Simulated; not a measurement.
# Mg started in the widest void in rocksalt PbS, 65 atoms, charge +2

All numbers come from an electronic-structure code (PAW, plane waves, no spin–orbit coupling) at the single k point (¼, ¼, ¼) without its symmetry partners. The atoms were relaxed with PBEsol in a fixed cell; other functionals are single points on those atoms unless said otherwise. The valence top and gap of the host come from its small cell on a dense mesh, with the band extrema sought between the mesh points, lined up by the mean potential, PBEsol gap 0.19 eV, r²SCAN gap 0.55 eV. The charge correction uses an assumed dielectric constant of 170.

Cell: a = 11.800 Å, b = 11.800 Å, c = 11.800 Å, α = 90.00°, β = 90.00°, γ = 90.00°.

Nearest atoms after relaxation, from the placed atom (for vacancies from the middle of the vacant sites): S at 2.46 Å, S at 2.46 Å, S at 2.46 Å, S at 2.48 Å, Pb at 3.00 Å, Pb at 3.01 Å, Pb at 3.01 Å, Pb at 3.02 Å.

Chemical potentials μ are those of reference phases of the elements at zero temperature by the same functional (the usual solids, diamond for C, grey Sn, and the molecules H2, N2, O2, F2, Cl2, Br2 and S8).

| functional | E(defect) − E(host) − Σ nμ + q·E_VBM (eV) | monopole (eV) | alignment (eV) | formation energy at E_F = VBM (eV) | moment (μB) | wall time, shared host |
| --- | --- | --- | --- | --- | --- | --- |
| PBEsol | -0.90 | 0.04 | 0.22 | -0.64 | 0 (no spin) | 20 s on NVIDIA H100 (relaxation) |
| r²SCAN | -0.90 | 0.04 | 0.22 | -0.64 | 0 (no spin) | 18 s on NVIDIA H100 |

Question: How does the monopole term follow by hand for this cubic cell?

Answer: q²·α·e²/(4πε₀)/(2εL) with the Madelung constant α = 2.837 and e²/4πε₀ = 14.40 eV·Å: 4 × 2.837 × 14.40 / (2 × 170 × 11.800) = 0.04 eV.

All elements are taken at their own reference at once; growth conditions shift these energies, within the limits that competing phases set.

One k point and a cell of this size can leave errors of several tenths of an eV in such numbers.
